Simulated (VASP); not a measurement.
# Ge48H18O in VASP: single point with PBE+D3(BJ)

Aim: the single point of Ge48H18O with PBE+D3(BJ).

All numbers are computed with VASP 6.6.1; they aren't measurements. Logs are shortened: lines on timing, memory, paths and dates and some standing lists are left out, and cuts for length are marked.

### Step 1. The structure

The cell holds a slab with vacuum, 67 atoms: a = 11.316 Å, b = 11.316 Å, c = 23.742 Å, α = 90.00°, β = 90.00°, γ = 90.00°.

The cell was built by a generator and needn't be a form met in nature.

### Step 2. Single point, PBE+D3(BJ)

Input file INCAR:

```
PREC = Accurate
ENCUT = 400
EDIFF = 1E-6
ISMEAR = 0
SIGMA = 0.05
LREAL = Auto
LASPH = T
NELM = 100
ALGO = Normal
ISIF = 2
LWAVE = F
LCHARG = F
GGA = PE
IVDW = 12
ISYM = 0
NCORE = 4
```

Input file KPOINTS:

```
Automatic mesh
0
Gamma
  1 1 1
```

Input file POSCAR:

```
Ge48H18O
1.0
    8.0016203359      8.0016203359      0.0000000000
   -8.0016203359      8.0016203359      0.0000000000
    0.0000000000      0.0000000000     23.7419000000
Ge H O
48 18 1
Direct
    0.7005149941      0.2994850059      0.4246458792
    0.7994850059      0.7005149941      0.4246458792
    0.0494850059      0.9505149941      0.4385453565
    0.2994850059      0.2005149941      0.4246458792
    0.9505149941      0.5494850059      0.4524448338
    0.2005149941      0.7994850059      0.4385453565
    0.4505149941      0.0494850059      0.4524448338
    0.5494850059      0.4505149941      0.4524448338
    0.8750000000      0.3750000000      0.3831791053
    0.8750000000      0.8750000000      0.3831791053
    0.1250000000      0.1250000000      0.3831791053
    0.3750000000      0.3750000000      0.3831791053
    0.1250000000      0.6250000000      0.3831791053
    0.3750000000      0.8750000000      0.3831791053
    0.6250000000      0.1250000000      0.3831791053
    0.6250000000      0.6250000000      0.3831791053
    0.0000000000      0.2500000000      0.3236008913
    0.0000000000      0.7500000000      0.3236008913
    0.2500000000      0.0000000000      0.3236008913
    0.5000000000      0.2500000000      0.3236008913
    0.2500000000      0.5000000000      0.3236008913
    0.5000000000      0.7500000000      0.3236008913
    0.7500000000      0.0000000000      0.3236008913
    0.7500000000      0.5000000000      0.3236008913
    0.8750000000      0.1250000000      0.2640226772
    0.8750000000      0.6250000000      0.2640226772
    0.1250000000      0.8750000000      0.2640226772
    0.3750000000      0.1250000000      0.2640226772
    0.1250000000      0.3750000000      0.2640226772
    0.3750000000      0.6250000000      0.2640226772
    0.6250000000      0.8750000000      0.2640226772
    0.6250000000      0.3750000000      0.2640226772
    0.7500000000      0.2500000000      0.2044444632
    0.7500000000      0.7500000000      0.2044444632
    0.0000000000      0.0000000000      0.2044444632
    0.2500000000      0.2500000000      0.2044444632
    0.0000000000      0.5000000000      0.2044444632
    0.2500000000      0.7500000000      0.2044444632
    0.5000000000      0.0000000000      0.2044444632
    0.5000000000      0.5000000000      0.2044444632
    0.8750000000      0.3750000000      0.1448662491
    0.8750000000      0.8750000000      0.1448662491
    0.1250000000      0.1250000000      0.1448662491
    0.3750000000      0.3750000000      0.1448662491
    0.1250000000      0.6250000000      0.1448662491
    0.3750000000      0.8750000000      0.1448662491
    0.6250000000      0.1250000000      0.1448662491
    0.6250000000      0.6250000000      0.1448662491
    0.9510221023      0.2989778977      0.1052990704
    0.7989778977      0.4510221023      0.1052990704
    0.9510221023      0.7989778977      0.1052990704
    0.7989778977      0.9510221023      0.1052990704
    0.2010221023      0.0489778977      0.1052990704
    0.0489778977      0.2010221023      0.1052990704
    0.4510221023      0.2989778977      0.1052990704
    0.2989778977      0.4510221023      0.1052990704
    0.2010221023      0.5489778977      0.1052990704
    0.0489778977      0.7010221023      0.1052990704
    0.4510221023      0.7989778977      0.1052990704
    0.2989778977      0.9510221023      0.1052990704
    0.7010221023      0.0489778977      0.1052990704
    0.5489778977      0.2010221023      0.1052990704
    0.7010221023      0.5489778977      0.1052990704
    0.5489778977      0.7010221023      0.1052990704
    0.2042945417      0.8154596996      0.5364395856
    0.0165607112      0.9834392888      0.4981484437
    0.2410707479      0.7589292521      0.5119637288
```

Potentials or basis: VASP PAW PBE potentials, release 64 (Ge_d, H, O).

The run is started by

```sh
> cat potpaw_PBE.64/Ge_d/POTCAR potpaw_PBE.64/H/POTCAR potpaw_PBE.64/O/POTCAR > POTCAR
> mpirun -np 8 vasp_gam > vasp.out
```

OUTCAR:

```text
PREC = Accurate
   ENCUT = 400
   EDIFF = 1E-6
   ISMEAR = 0
   LREAL = Auto
   LASPH = T
   NELM = 100
   ISIF = 2
   GGA = PE
   IVDW = 12
   ISYM = 0
 IVDW          = 12

 ion  position               nearest neighbor table
   1  0.701  0.299  0.425-   9 2.37  15 2.37   8 2.51
   2  0.799  0.701  0.425-  10 2.37  16 2.37   5 2.51
   3  0.049  0.951  0.439-  66 1.51   6 2.42  11 2.52  10 2.52
   4  0.299  0.201  0.425-  11 2.37  12 2.37   7 2.51
   5  0.951  0.549  0.452-   2 2.51   9 2.71  13 2.71
   6  0.201  0.799  0.439-  67 1.86   3 2.42  14 2.52  13 2.52
   7  0.451  0.049  0.452-   4 2.51  14 2.71  15 2.71
   8  0.549  0.451  0.452-   1 2.51  12 2.71  16 2.71
   9  0.875  0.375  0.383-   1 2.37  17 2.45  24 2.45   5 2.71
  10  0.875  0.875  0.383-   2 2.37  18 2.45  23 2.45   3 2.52
  11  0.125  0.125  0.383-   4 2.37  17 2.45  19 2.45   3 2.52
  12  0.375  0.375  0.383-   4 2.37  20 2.45  21 2.45   8 2.71
  13  0.125  0.625  0.383-  18 2.45  21 2.45   6 2.52   5 2.71
  14  0.375  0.875  0.383-  19 2.45  22 2.45   6 2.52   7 2.71
[... 32 lines left out ...]
  47  0.625  0.125  0.145-  61 1.54  62 1.54  33 2.45  39 2.45
  48  0.625  0.625  0.145-  63 1.54  64 1.54  34 2.45  40 2.45
  49  0.951  0.299  0.105-  41 1.54
  50  0.799  0.451  0.105-  41 1.54
  51  0.951  0.799  0.105-  42 1.54
  52  0.799  0.951  0.105-  42 1.54
  53  0.201  0.049  0.105-  43 1.54
  54  0.049  0.201  0.105-  43 1.54
[... 10 lines left out ...]
  65  0.204  0.815  0.536-  67 0.96
  66  0.017  0.983  0.498-   3 1.51
  67  0.241  0.759  0.512-  65 0.96   6 1.86

IMPORTANT INFORMATION: All symmetrisations will be switched off!
NOSYMM: (Re-)initialisation of all symmetry stuff for point group C_1.

----------------------------------------------------------------------------------------

                                     Primitive cell

  volume of cell :    3040.1944

  direct lattice vectors                    reciprocal lattice vectors
     8.001620336  8.001620336  0.000000000     0.062487344  0.062487344  0.000000000
    -8.001620336  8.001620336  0.000000000    -0.062487344  0.062487344  0.000000000
     0.000000000  0.000000000 23.741900000     0.000000000  0.000000000  0.042119628

  length of vectors
    11.316000000 11.316000000 23.741900000     0.088370449  0.088370449  0.042119628

  position of ions in fractional coordinates (direct lattice)
     0.700514994  0.299485006  0.424645879
     0.799485006  0.700514994  0.424645879
     0.049485006  0.950514994  0.438545357
     0.299485006  0.200514994  0.424645879
     0.950514994  0.549485006  0.452444834
     0.200514994  0.799485006  0.438545357
[... 59 lines left out ...]
     0.016560711  0.983439289  0.498148444
     0.241070748  0.758929252  0.511963729

  ion indices of the primitive-cell ions
   primitive index   ion index
                 1           1
                 2           2
                 3           3
                 4           4
                 5           5
                 6           6
[... 59 lines left out ...]
                66          66
                67          67

----------------------------------------------------------------------------------------

 KPOINTS: Automatic mesh

Automatic generation of k-mesh.
 Grid dimensions read from file:
 generate k-points for:    1    1    1

 Generating k-lattice:

  Cartesian coordinates                     Fractional coordinates (reciprocal lattice)
     0.062487344  0.062487344  0.000000000     1.000000000  0.000000000  0.000000000
    -0.062487344  0.062487344  0.000000000     0.000000000  1.000000000  0.000000000
     0.000000000  0.000000000  0.042119628     0.000000000  0.000000000  1.000000000

  Length of vectors
     0.088370449  0.088370449  0.042119628

  Shift w.r.t. Gamma in fractional coordinates (k-lattice)
     0.000000000  0.000000000  0.000000000

 Subroutine IBZKPT returns following result:
 ===========================================

 Found      1 irreducible k-points:

 Following reciprocal coordinates:
            Coordinates               Weight
  0.000000  0.000000  0.000000      1.000000
   k-points           NKPTS =      1   k-points in BZ     NKDIM =      1   number of bands    NBANDS=    418
   number of dos      NEDOS =    301   number of ions     NIONS =     67
   total plane-waves  NPLWV = ******
   dimension x,y,z NGX =    80 NGY =   80 NGZ =  160
   dimension x,y,z NGXF=   160 NGYF=  160 NGZF=  320
   ions per type =              48  18   1
   NGX,Y,Z   is equivalent  to a cutoff of  11.75, 11.75, 11.20 a.u.
   NGXF,Y,Z  is equivalent  to a cutoff of  23.51, 23.51, 22.41 a.u.
 SYSTEM =  unknown system
   PREC   = accura    normal or accurate (medium, high low for compatibility)
   ISTART =      0    job   : 0-new  1-cont  2-samecut
   ICHARG =      2    charge: 1-file 2-atom 10-const
   ISPIN  =      1    spin polarized calculation?
   LNONCOLLINEAR =      F non collinear calculations
   LSORBIT =      F    spin-orbit coupling
   LASPH  =      T    aspherical Exc in radial PAW
   ENCUT  =  400.0 eV  29.40 Ry    5.42 a.u.  18.45 18.45 38.72*2*pi/ulx,y,z
   NELM   =    100;   NELMIN=  2; NELMDL= -5     # of ELM steps
   EDIFF  = 0.1E-05   stopping-criterion for ELM
   LREAL  =      T    real-space projection
   EDIFFG = 0.1E-04   stopping-criterion for IOM
   NSW    =      0    number of steps for IOM
   IBRION =     -1    ionic relax: 0-MD 1-quasi-New 2-CG
   NFREE  =      0    steps in history (QN), initial steepest desc. (CG)
   ISIF   =      2    stress and relaxation
   ISYM   =      0    0-nonsym 1-usesym 2-fastsym
   POTIM  = 0.5000    time-step for ionic-motion
   TEBEG  =    0.0;   TEEND  =   0.0 temperature during run
   PSTRESS=    0.0 pullay stress
   NELECT =     696.0000    total number of electrons
   NUPDOWN=      -1.0000    fix difference up-down
   EMIN   =  10.00;   EMAX   =-10.00  energy-range for DOS
   EFERMI =   0.00;   METHOD = LEGACY
   ISMEAR =     0;   SIGMA  =   0.05  broadening in eV -4-tet -1-fermi 0-gaus
   EFERMI_NEDOS =   21; number of points for ismear=-14 and -15
   IALGO  =     38    algorithm
   IMIX   =      4    mixing-type and parameters
     AMIX     =   0.40;   BMIX     =  1.00
     AMIX_MAG =   1.60;   BMIX_MAG =  1.00
  volume/ion in A,a.u.               =      45.38       306.21
  Fermi-wavevector in a.u.,A,eV,Ry     =   1.001484  1.892531 13.646245  1.002971
  Thomas-Fermi vector in A             =   2.133909
   LORBIT       =      0    0 simple, 1 ext, 2 COOP (PROOUT), +10 PAW based schemes
   GGA     = PE    functional components
   LHFCALC =     F    Hartree Fock is set to
   AEXX    =    0.0000 exact exchange contribution
   IVDW    =    12    specifies the selected vdW correction
   LEPSILON=     F    determine dielectric tensor
   LRPA    =     F    only Hartree local field effects (RPA)
 non-spin polarized calculation
 Gauss-broadening in eV      SIGMA  =   0.05
  energy-cutoff  :      400.00
  volume of cell :     3040.19
 maximum number of plane-waves:     27645
 NGX is ok and might be reduce to    80
   NGX = 37   NGY = 37   NGZ = 77

 number of electron     695.9999389 magnetization

 Free energy of the ion-electron system (eV)
  ---------------------------------------------------
  ext. energy  EPLUGINS =         0.00000000
  ---------------------------------------------------
  free energy    TOTEN  =      -270.04518535 eV

  energy without entropy =     -269.99705020  energy(sigma->0) =     -270.02111778

 E-fermi :  -1.1665     XC(G=0):  -4.4149

 val. band max:       -1.1864580703   @ k =   0.0000   0.0000   0.0000
 cond. band min:      -1.1465968454   @ k =   0.0000   0.0000   0.0000
 fundamental gap:      0.0398612249
 Fermi energy:        -1.1665266585

 k-point     1 :       0.0000    0.0000    0.0000
  band No.  band energies     occupation
      1     -25.9484      2.00000
      2     -25.8993      2.00000
      3     -25.8427      2.00000
      4     -25.8418      2.00000
      5     -25.8402      2.00000
      6     -25.8341      2.00000
[... 352 lines left out ...]
    359       0.7013      0.00000
    360       0.7382      0.00000
 [bands above 360 left out]

------------------------ aborting loop because EDIFF is reached ----------------------------------------

 Edisp (eV)  -11.71697

 E8    (eV) :    -5.2616

  FORCE on cell =-STRESS in cart. coord.  units (eV):
  Direction    XX          YY          ZZ          XY          YZ          ZX
  --------------------------------------------------------------------------------------
  -------------------------------------------------------------------------------------
  Total      23.81850     7.11603    -1.48526    -0.11918     0.03502     0.19356
  in kB      12.55231     3.75014    -0.78273    -0.06281     0.01845     0.10200
  external pressure =        5.17 kB  Pullay stress =        0.00 kB

 VOLUME and BASIS-vectors are now :
 -----------------------------------------------------------------------------
  energy-cutoff  :      400.00
  volume of cell :     3040.19
      direct lattice vectors                 reciprocal lattice vectors
     8.001620336  8.001620336  0.000000000     0.062487344  0.062487344  0.000000000
    -8.001620336  8.001620336  0.000000000    -0.062487344  0.062487344  0.000000000
     0.000000000  0.000000000 23.741900000     0.000000000  0.000000000  0.042119628

 POSITION                                       TOTAL-FORCE (eV/Angst)
 -----------------------------------------------------------------------------------
      3.20889      8.00162     10.08190        -0.110332      0.004262     -0.480808
      0.79192     12.00243     10.08190         0.224322     -0.125249     -0.330210
     -7.20970      8.00162     10.41190        -1.026808      0.007638     -1.023926
      0.79192      4.00081     10.08190         0.231667      0.126843     -0.327494
      3.20889     12.00243     10.74190         1.007354     -0.003056      0.156212
     -4.79273      8.00162     10.41190         1.502033     -0.009796     -0.046789
[... 59 lines left out ...]
     -7.73660      8.00162     11.82699        -0.245567      0.001240      0.688448
     -4.14371      8.00162     12.15499         0.270296     -0.148594     -1.143841
 -----------------------------------------------------------------------------------
    total drift:                                0.001629      0.000094      0.009834

  FREE ENERGIE OF THE ION-ELECTRON SYSTEM (eV)
  ---------------------------------------------------
  free  energy   TOTEN  =      -281.7621574662 eV

  energy  without entropy=     -281.7140223170  energy(sigma->0) =     -281.73808989
```

Wall time 13 min (8 MPI ranks of AMD EPYC 7R43 (Zen 3), shared host); peak memory 0.38 GiB.

Results:

* Free energy: -281.7622 eV
* Largest force: 1.503 eV/Å
* Band gap on the k mesh: 0.04 eV, direct
* Dispersion energy per atom: -0.175 eV

Forces in eV/Å, atoms in the order of the input:
```
Ge  -0.110  0.004 -0.481
Ge   0.224 -0.125 -0.330
Ge  -1.027  0.008 -1.024
Ge   0.232  0.127 -0.327
Ge   1.007 -0.003  0.156
Ge   1.502 -0.010 -0.047
Ge   0.997  0.003  0.147
Ge  -1.140  0.000 -0.020
Ge  -0.046  1.078  0.417
Ge  -0.042  0.740  0.332
Ge  -0.043 -0.747  0.333
Ge   0.079  0.922  0.564
Ge  -0.790 -0.451  0.682
Ge  -0.792  0.456  0.651
Ge  -0.050 -1.078  0.418
Ge   0.076 -0.920  0.563
Ge  -0.105 -0.134  0.273
Ge   0.397 -0.071 -0.487
Ge   0.403  0.077 -0.490
Ge   0.070  0.031 -0.505
Ge  -0.018  0.094  0.304
Ge  -0.025 -0.085  0.304
Ge  -0.103  0.134  0.271
Ge   0.070 -0.038 -0.504
Ge   0.052  0.001 -0.074
Ge   0.113  0.057 -0.097
Ge  -0.269  0.001 -0.195
Ge   0.109 -0.060 -0.099
Ge  -0.003  0.022 -0.007
Ge   0.025  0.001 -0.077
Ge   0.001 -0.025 -0.008
Ge  -0.240  0.002 -0.116
Ge  -0.058 -0.001 -0.203
Ge   0.113 -0.058 -0.199
Ge   0.127 -0.001 -0.145
Ge   0.116  0.063 -0.199
Ge  -0.124  0.003 -0.164
Ge  -0.073 -0.001 -0.208
Ge  -0.124 -0.002 -0.164
Ge   0.095 -0.001 -0.156
Ge   0.056 -0.006  0.022
Ge  -0.099  0.036  0.010
Ge  -0.100 -0.035  0.011
Ge  -0.093  0.004  0.016
Ge   0.082  0.021  0.018
Ge   0.082 -0.020  0.019
Ge   0.056  0.007  0.022
Ge  -0.090 -0.004  0.018
H   -0.063 -0.005  0.042
H    0.061 -0.006  0.052
H   -0.059 -0.026  0.046
H    0.070 -0.032  0.013
H   -0.059  0.027  0.047
H    0.070  0.031  0.013
H   -0.061 -0.013  0.045
H    0.079 -0.022  0.023
H   -0.074  0.012  0.032
H    0.061 -0.004  0.051
H   -0.075 -0.013  0.032
H    0.061  0.004  0.051
H   -0.063  0.005  0.041
H    0.060  0.006  0.052
H   -0.062  0.013  0.046
H    0.079  0.023  0.024
H   -0.571  0.136  0.620
H   -0.246  0.001  0.688
O    0.270 -0.149 -1.144
```

Caveat: the cutoff is under 1.25 times the usual one of these potentials, so pressure, stress and relaxed cells hold a basis-set (Pulay) error. PBE gaps usually lie below the measured ones, often by a third to a half.
